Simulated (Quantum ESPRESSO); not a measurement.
# HfO2 (Fm-3m): a volume series of phonon spectra, part 2 of 8

Aim: how the vibrations of HfO2 shift with volume, and the expansion that follows.

Quantum ESPRESSO 7.5; DFT PBEsol, scalar-relativistic, plane waves, GBRV ultrasoft pseudopotentials.

So far. Step 2 (Probe on a coarse mesh): The start is under -12 GPa at this level and looks like an insulator or semiconductor on this mesh.

## Step 3: Finding the static equilibrium

Phonons are second derivatives about a minimum, so cell and atoms are relaxed first, inside the symmetry of the start.

relax.in reads:

```
&control
   calculation = 'vc-relax'
   prefix = 'x'
   outdir = './tmp'
   pseudo_dir = './pseudo'
   tprnfor = .true.
   tstress = .true.
   forc_conv_thr = 2.0d-05
   etot_conv_thr = 1.0d-07
   nstep = 40
/
&system
   ibrav = 0
   nat = 3
   ntyp = 2
   ecutwfc = 45.0
   ecutrho = 270.0
   occupations = 'fixed'
   nbnd = 14
/
&electrons
   conv_thr = 1.0d-11
   mixing_beta = 0.7
   electron_maxstep = 100
/
&ions
/
&cell
   press_conv_thr = 0.1
/
ATOMIC_SPECIES
 Hf    178.4900  Hf.upf
 O      15.9990  O.upf
CELL_PARAMETERS angstrom
     0.000000000    2.557500000    2.557500000
     2.557500000    0.000000000    2.557500000
     2.557500000    2.557500000    0.000000000
ATOMIC_POSITIONS crystal
 Hf     0.000000000   0.000000000   0.000000000
 O      0.250000000   0.250000000   0.250000000
 O      0.750000000   0.750000000   0.750000000
K_POINTS automatic
 6 6 6 0 0 0
```

The run is started by

```bash
$ OMP_NUM_THREADS=1 mpirun -n 8 pw.x -nk 8 -in relax.in > relax.out
```

The program printed:

```text
[banner, memory and clock lines left out]
Program PWSCF v.7.5

     Message from routine setup:
     using ibrav=0 with symmetry is DISCOURAGED, use correct ibrav instead

     G-vector sticks info

     bravais-lattice index     =            0
     lattice parameter (alat)  =       6.8349  a.u.
     unit-cell volume          =     225.7738 (a.u.)^3
     number of atoms/cell      =            3
     number of atomic types    =            2
     number of electrons       =        24.00
     number of Kohn-Sham states=           14
     kinetic-energy cutoff     =      45.0000  Ry
     charge density cutoff     =     270.0000  Ry
     scf convergence threshold =      1.0E-11
     mixing beta               =       0.7000
     number of iterations used =            8  plain     mixing
     energy convergence thresh.=      1.0E-07
     force convergence thresh. =      2.0E-05
     press convergence thresh. =      1.0E-01
     Exchange-correlation= SLA  PW   PSX  PSC
                           (   1   4  10   8   0   0   0)
     nstep                     =           40

     celldm(1)=   6.834858  celldm(2)=   0.000000  celldm(3)=   0.000000
     celldm(4)=   0.000000  celldm(5)=   0.000000  celldm(6)=   0.000000

     crystal axes: (cart. coord. in units of alat)
               a(1) = (   0.000000   0.707107   0.707107 )
               a(2) = (   0.707107   0.000000   0.707107 )
               a(3) = (   0.707107   0.707107   0.000000 )

     reciprocal axes: (cart. coord. in units 2 pi/alat)
               b(1) = ( -0.707107  0.707107  0.707107 )
               b(2) = (  0.707107 -0.707107  0.707107 )
               b(3) = (  0.707107  0.707107 -0.707107 )

     PseudoPot. # 1 for Hf read from file:
     ./pseudo/Hf.upf
     Pseudo is Ultrasoft + core correction, Zval = 12.0
     Using radial grid of  921 points,  8 beta functions with:
                l(1) =   0
                l(2) =   0
                l(3) =   0
                l(4) =   1
                l(5) =   1
                l(6) =   2
                l(7) =   2
                l(8) =   3
     Q(r) pseudized with  6 coefficients,  rinner =    1.200   1.200   1.200
                                                       1.200   1.200   1.200
                                                       1.200

     PseudoPot. # 2 for O  read from file:
     ./pseudo/O.upf
     Pseudo is Ultrasoft + core correction, Zval =  6.0
     Using radial grid of  737 points,  5 beta functions with:
                l(1) =   0
                l(2) =   0
                l(3) =   1
                l(4) =   1
                l(5) =   2
     Q(r) pseudized with  8 coefficients,  rinner =    0.900   0.900   0.900
                                                       0.900   0.900

     atomic species   valence    mass     pseudopotential
     Hf               12.00   178.49000     Hf( 1.00)
     O                 6.00    15.99900     O ( 1.00)

     48 Sym. Ops., with inversion, found

   Cartesian axes

     site n.     atom                  positions (alat units)
         1        Hf     tau(   1) = (   0.0000000   0.0000000   0.0000000  )
         2        O      tau(   2) = (   0.3535534   0.3535534   0.3535534  )
         3        O      tau(   3) = (   1.0606602   1.0606602   1.0606602  )

     number of k points=    16
                       cart. coord. in units 2pi/alat
        k(    1) = (   0.0000000   0.0000000   0.0000000), wk =   0.0092593
        k(    2) = (   0.1178511   0.1178511  -0.1178511), wk =   0.0740741
        k(    3) = (   0.2357023   0.2357023  -0.2357023), wk =   0.0740741
        k(    4) = (  -0.3535534  -0.3535534   0.3535534), wk =   0.0370370
        k(    5) = (   0.2357023   0.0000000  -0.0000000), wk =   0.0555556
        k(    6) = (   0.3535534   0.1178511  -0.1178511), wk =   0.2222222
        k(    7) = (  -0.2357023  -0.4714045   0.4714045), wk =   0.2222222
        k(    8) = (  -0.1178511  -0.3535534   0.3535534), wk =   0.2222222
        k(    9) = (   0.0000000  -0.2357023   0.2357023), wk =   0.1111111
        k(   10) = (   0.4714045   0.0000000  -0.0000000), wk =   0.0555556
        k(   11) = (  -0.1178511  -0.5892557   0.5892557), wk =   0.2222222
        k(   12) = (  -0.0000000  -0.4714045   0.4714045), wk =   0.1111111
        k(   13) = (  -0.7071068   0.0000000   0.0000000), wk =   0.0277778
        k(   14) = (  -0.2357023  -0.4714045   0.7071068), wk =   0.2222222
        k(   15) = (  -0.1178511  -0.3535534   0.5892557), wk =   0.2222222
        k(   16) = (  -0.7071068   0.2357023   0.0000000), wk =   0.1111111

     Dense  grid:    16865 G-vectors     FFT dimensions: (  36,  36,  36)

     Smooth grid:     9257 G-vectors     FFT dimensions: (  30,  30,  30)

     Initial potential from superposition of free atoms

     starting charge      22.0000, renormalised to      24.0000

     negative rho (up, down):  1.184E-01 0.000E+00
     Starting wfcs are   21 randomized atomic wfcs

     per-process dynamical memory:    33.2 Mb

     Self-consistent Calculation

     iteration #  1     ecut=    45.00 Ry     beta= 0.70
     Davidson diagonalization with overlap
     ethr =  1.00E-02,  avg # of iterations =  2.0

     negative rho (up, down):  1.116E-01 0.000E+00

     total energy              =    -223.16417065 Ry
     estimated scf accuracy    <       1.07200055 Ry

     iteration #  2     ecut=    45.00 Ry     beta= 0.70
     Davidson diagonalization with overlap
     ethr =  4.47E-03,  avg # of iterations =  3.0

     negative rho (up, down):  1.140E-01 0.000E+00

     total energy              =    -223.32917069 Ry
     estimated scf accuracy    <       0.53818133 Ry

     iteration #  3     ecut=    45.00 Ry     beta= 0.70
     Davidson diagonalization with overlap
     ethr =  2.24E-03,  avg # of iterations =  2.5

     negative rho (up, down):  1.159E-01 0.000E+00

     total energy              =    -223.47312863 Ry
     estimated scf accuracy    <       0.02389285 Ry

     iteration #  4     ecut=    45.00 Ry     beta= 0.70
     Davidson diagonalization with overlap
     ethr =  9.96E-05,  avg # of iterations =  2.4

     negative rho (up, down):  1.169E-01 0.000E+00

     total energy              =    -223.47589303 Ry
     estimated scf accuracy    <       0.00262508 Ry

     iteration #  5     ecut=    45.00 Ry     beta= 0.70
     Davidson diagonalization with overlap
     ethr =  1.09E-05,  avg # of iterations =  4.1

     negative rho (up, down):  1.170E-01 0.000E+00

     total energy              =    -223.47677271 Ry
     estimated scf accuracy    <       0.00038362 Ry

     iteration #  6     ecut=    45.00 Ry     beta= 0.70
[...]
Using radial grid of  737 points,  5 beta functions with:
                l(1) =   0
                l(2) =   0
                l(3) =   1
                l(4) =   1
                l(5) =   2
     Q(r) pseudized with  8 coefficients,  rinner =    0.900   0.900   0.900
                                                       0.900   0.900

     atomic species   valence    mass     pseudopotential
     Hf               12.00   178.49000     Hf( 1.00)
     O                 6.00    15.99900     O ( 1.00)

     48 Sym. Ops., with inversion, found

   Cartesian axes

     site n.     atom                  positions (alat units)
         1        Hf     tau(   1) = (   0.0000000  -0.0000000  -0.0000000  )
         2        O      tau(   2) = (   0.3476062   0.3476062   0.3476062  )
         3        O      tau(   3) = (   1.0428185   1.0428185   1.0428185  )

     number of k points=    16
                       cart. coord. in units 2pi/alat
[...]
k(    9) = (   0.0000000  -0.2397349   0.2397349), wk =   0.1111111
        k(   10) = (   0.4794698   0.0000000  -0.0000000), wk =   0.0555556
        k(   11) = (  -0.1198675  -0.5993373   0.5993373), wk =   0.2222222
        k(   12) = (  -0.0000000  -0.4794698   0.4794698), wk =   0.1111111
        k(   13) = (  -0.7192048  -0.0000000   0.0000000), wk =   0.0277778
        k(   14) = (  -0.2397349  -0.4794698   0.7192048), wk =   0.2222222
        k(   15) = (  -0.1198675  -0.3596024   0.5993373), wk =   0.2222222
        k(   16) = (  -0.7192048   0.2397349   0.0000000), wk =   0.1111111

     Dense  grid:    16145 G-vectors     FFT dimensions: (  36,  36,  36)

     Smooth grid:     8801 G-vectors     FFT dimensions: (  30,  30,  30)

     Initial potential from superposition of free atoms

     starting charge      22.0000, renormalised to      24.0000

[...]
Starting wfcs are   21 randomized atomic wfcs

     per-process dynamical memory:    45.0 Mb

     Self-consistent Calculation

[...]
total energy              =    -223.48150197 Ry
[...]
iteration # 10     ecut=    45.00 Ry     beta= 0.70
     Davidson diagonalization with overlap
     ethr =  3.02E-10,  avg # of iterations =  2.9

[...]
total energy              =    -223.48150197 Ry
     estimated scf accuracy    <       0.00000003 Ry

     iteration # 11     ecut=    45.00 Ry     beta= 0.70
     Davidson diagonalization with overlap
     ethr =  1.05E-10,  avg # of iterations =  3.7

[...]
total energy              =    -223.48150198 Ry
     estimated scf accuracy    <       0.00000002 Ry

     iteration # 12     ecut=    45.00 Ry     beta= 0.70
     Davidson diagonalization with overlap
     ethr =  6.57E-11,  avg # of iterations =  1.0

     negative rho (up, down):  1.170E-01 0.000E+00

     total energy              =    -223.48150198 Ry
     estimated scf accuracy    <          5.4E-09 Ry

     iteration # 13     ecut=    45.00 Ry     beta= 0.70
     Davidson diagonalization with overlap
     ethr =  2.25E-11,  avg # of iterations =  2.2

     negative rho (up, down):  1.170E-01 0.000E+00

     total energy              =    -223.48150198 Ry
     estimated scf accuracy    <          1.2E-11 Ry

     iteration # 14     ecut=    45.00 Ry     beta= 0.70
     Davidson diagonalization with overlap
     ethr =  1.00E-13,  avg # of iterations =  5.8

     negative rho (up, down):  1.170E-01 0.000E+00

     total energy              =    -223.48150198 Ry
     estimated scf accuracy    <          6.0E-10 Ry

     iteration # 15     ecut=    45.00 Ry     beta= 0.70
     Davidson diagonalization with overlap
     ethr =  1.00E-13,  avg # of iterations =  5.0

     negative rho (up, down):  1.170E-01 0.000E+00

     total energy              =    -223.48150198 Ry
     estimated scf accuracy    <          2.0E-11 Ry

     iteration # 16     ecut=    45.00 Ry     beta= 0.70
     Davidson diagonalization with overlap
     ethr =  1.00E-13,  avg # of iterations =  1.8

     negative rho (up, down):  1.170E-01 0.000E+00

     total energy              =    -223.48150198 Ry
     estimated scf accuracy    <          3.8E-12 Ry

     iteration # 17     ecut=    45.00 Ry     beta= 0.70
     Davidson diagonalization with overlap
     ethr =  1.00E-13,  avg # of iterations =  1.6

     negative rho (up, down):  1.170E-01 0.000E+00

     End of self-consistent calculation

          k = 0.0000 0.0000 0.0000 (  1067 PWs)   bands (ev):

[...]
k = 0.1199 0.1199-0.1199 (  1092 PWs)   bands (ev):

[...]
k = 0.2397 0.2397-0.2397 (  1089 PWs)   bands (ev):

[...]
k =-0.3596-0.3596 0.3596 (  1104 PWs)   bands (ev):

[...]
k = 0.2397 0.0000-0.0000 (  1094 PWs)   bands (ev):

[...]
k = 0.3596 0.1199-0.1199 (  1083 PWs)   bands (ev):

[...]
k =-0.2397-0.4795 0.4795 (  1095 PWs)   bands (ev):

[...]
k =-0.1199-0.3596 0.3596 (  1095 PWs)   bands (ev):

[...]
k = 0.0000-0.2397 0.2397 (  1089 PWs)   bands (ev):

   -48.1566 -16.9549 -16.7850 -16.7222  -5.1741  -3.5036   7.5568   7.9781
[...]
k = 0.4795 0.0000-0.0000 (  1078 PWs)   bands (ev):

   -48.1498 -17.1042 -16.8041 -16.8041  -4.3956  -3.9548   7.2056   8.3816
[...]
k =-0.1199-0.5993 0.5993 (  1100 PWs)   bands (ev):

   -48.1456 -17.1591 -16.8842 -16.8185  -4.1578  -3.9177   6.6136   8.7059
[...]
k =-0.0000-0.4795 0.4795 (  1113 PWs)   bands (ev):

   -48.1456 -17.0529 -17.0201 -16.7940  -4.1940  -3.8741   7.1125   8.4160
     9.3837   9.9144  11.4592  12.0537  17.1178  18.2102

          k =-0.7192-0.0000 0.0000 (  1106 PWs)   bands (ev):

   -48.1443 -17.2260 -16.8396 -16.8396  -4.2508  -3.7269   5.9964   9.1635
     9.1635  11.1351  11.1351  12.7205  16.4940  18.3335

          k =-0.2397-0.4795 0.7192 (  1094 PWs)   bands (ev):

   -48.1484 -17.0890 -16.8886 -16.7885  -4.3333  -3.9252   7.5554   8.0979
     8.8767  10.6760  11.1006  11.8244  17.2751  17.8380

          k =-0.1199-0.3596 0.5993 (  1090 PWs)   bands (ev):

   -48.1456 -17.0886 -16.9687 -16.8093  -4.1897  -3.8786   7.5661   7.6590
     9.4767  10.2555  11.4610  11.9139  17.4196  17.9157

          k =-0.7192 0.2397 0.0000 (  1098 PWs)   bands (ev):

   -48.1443 -17.1328 -16.9397 -16.8417  -4.1140  -3.8522   6.6326   8.1800
     9.6074  10.5886  11.2409  12.5609  17.2062  18.1675

     highest occupied, lowest unoccupied level (ev):    12.7205   16.4940

!    total energy              =    -223.48150198 Ry
     estimated scf accuracy    <          2.4E-14 Ry

     The total energy is the sum of the following terms:
     one-electron contribution =     -23.83041270 Ry
     hartree contribution      =      27.06320309 Ry
     xc contribution           =     -89.94695779 Ry
     ewald contribution        =    -136.76733459 Ry

     convergence has been achieved in  17 iterations

     negative rho (up, down):  1.170E-01 0.000E+00

     Forces acting on atoms (cartesian axes, Ry/au):

     atom    1 type  1   force =    -0.00000000    0.00000000    0.00000000
     atom    2 type  2   force =     0.00000000   -0.00000000   -0.00000000
     atom    3 type  2   force =    -0.00000000    0.00000000    0.00000000

     Total force =     0.000000     Total SCF correction =     0.000000

     Computing stress (Cartesian axis) and pressure

     negative rho (up, down):  1.170E-01 0.000E+00
          total   stress  (Ry/bohr**3)                   (kbar)     P=        0.26
   0.00000178   0.00000000  -0.00000000            0.26        0.00       -0.00
   0.00000000   0.00000178  -0.00000000            0.00        0.26       -0.00
  -0.00000000  -0.00000000   0.00000178           -0.00       -0.00        0.26

     XML data file, charge density, pseudopotentials, collected wavefunctions
```

Wall time 9.2 s (8 MPI ranks of Arm Neoverse V2, shared host).

Relaxation path:

| step | energy less that of the first step (eV) | largest force (eV/Å) | volume (Å³) |
| --- | --- | --- | --- |
| 1 | 0.0000 | 0.0000 | 33.46 |
| 2 | -0.0625 | 0.0000 | 31.39 |
| 3 | -0.0669 | 0.0000 | 31.83 |
| 4 | -0.0669 | 0.0000 | 31.80 |
| 5 | -0.0669 | 0.0000 | 31.80 |
| 6 | -0.0634 | 0.0000 | 31.80 |

| conventional cell, symmetrised | before | after | change |
| --- | --- | --- | --- |
| a (Å) | 5.115 | 5.029 | -1.7 % |
| b (Å) | 5.115 | 5.029 | -1.7 % |
| c (Å) | 5.115 | 5.029 | -1.7 % |
| volume (Å³/atom) | 11.15 | 10.60 | -5.0 % |

Final coordinates:

```cif
data_structure
_symmetry_space_group_name_H-M 'P 1'
_symmetry_Int_Tables_number 1
_cell_length_a 3.5560
_cell_length_b 3.5560
_cell_length_c 3.5560
_cell_angle_alpha 60.000
_cell_angle_beta 60.000
_cell_angle_gamma 60.000
_cell_volume 31.80
loop_
_atom_site_label
_atom_site_type_symbol
_atom_site_fract_x
_atom_site_fract_y
_atom_site_fract_z
_atom_site_occupancy
Hf1 Hf 0.00000 0.00000 0.00000 1
O2 O 0.25000 0.25000 0.25000 1
O3 O 0.75000 0.75000 0.75000 1
```

This step gave:

* volume per atom: 10.60 Å³
* pressure: 0.02600 GPa
* gap on the k-mesh: 3.774 eV

After the last step pw.x solved the final cell once more on a basis chosen for it, which moves the energy without moving the atoms.

(Continued in part 3 of 8.)

[Logs are printed without paths, hosts, clocks, repeated set-up lines and the standing remarks that a program may print on its own settings, such as how far it seeks lower states.]

[Hosts, paths, dates, database ids (printed as entryN), source tags and the programs' standing remarks are cut or masked in the printed files.]

[A step with changed settings may run another functional than the one named; its input shows which.]

[Of the runs on displaced cells, only some may be shown.]
